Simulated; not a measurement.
# What a change of settings does to a run on LaBi

The cell was built from the zincblende type and relaxed in the same program; it needn't be a known or the stable phase. The listed cell was then made from it by scaling, straining or moving an atom.

First run: DFT, PBE, all-electron PAW with datasets made for the crystal, scalar-relativistic.

Command: `dft run input.yaml --threads 1 --pin off --max-ram 2048MiB --backend cpu --events-out ev --progress --plain --runs-dir out` The run took about 48 s on 1 thread of a shared machine.

```yaml
crystal:
  lattice:
    - [0.0, 3.7605204607, 3.5925726341]
    - [3.7605204607, 0.0, 3.5925726341]
    - [3.7605204607, 3.7605204607, 0.0]
  atoms:
    - { symbol: La, position: [0.0, 0.0, 0.0] }
    - { symbol: Bi, position: [0.25, 0.25, 0.25] }
kpoints:
  mp_grid: { grid: [10, 10, 10] }
scf:
  occupations: { method: fermi_dirac, width: 0.05 }
hamiltonian:
  xc: pbe
  pseudopotentials: { kind: all_electron, datasets: crystal }
output:
  forces: true
  stress: true
  eigenvalues: true
  efg: { contact_densities: true }
```

Result: converged; pressure -0.03 GPa; gap on the k mesh 1.19 eV; 9 SCF iterations.

Spin–orbit coupling is left out, though it moves levels of the heavy atoms by tenths of an eV or more.

A second input differs as follows:

```diff
@@ -5,5 +5,5 @@
     - [3.7605204607, 3.7605204607, 0.0]
   atoms:
-    - { symbol: La, position: [0.0, 0.0, 0.0] }
+    - { symbol: La, position: [0.0, 0.0, 0.0], spin: 2.0 }
     - { symbol: Bi, position: [0.25, 0.25, 0.25] }
 kpoints:
@@ -11,4 +11,5 @@
 scf:
   occupations: { method: fermi_dirac, width: 0.05 }
+  max_iter: 100
 hamiltonian:
   xc: pbe
```

Task: What is wrong with it, and what does the program do?

Result: The fault is a moment without spin polarisation. The run refused before any iteration. The log ends:
```
Error: inconsistent input (magnetization.spin_polarized): false but per-atom `spin:`, `per_species`, `initial_magnetization`, `magnetic_field`, or `spin_locking` is set
```
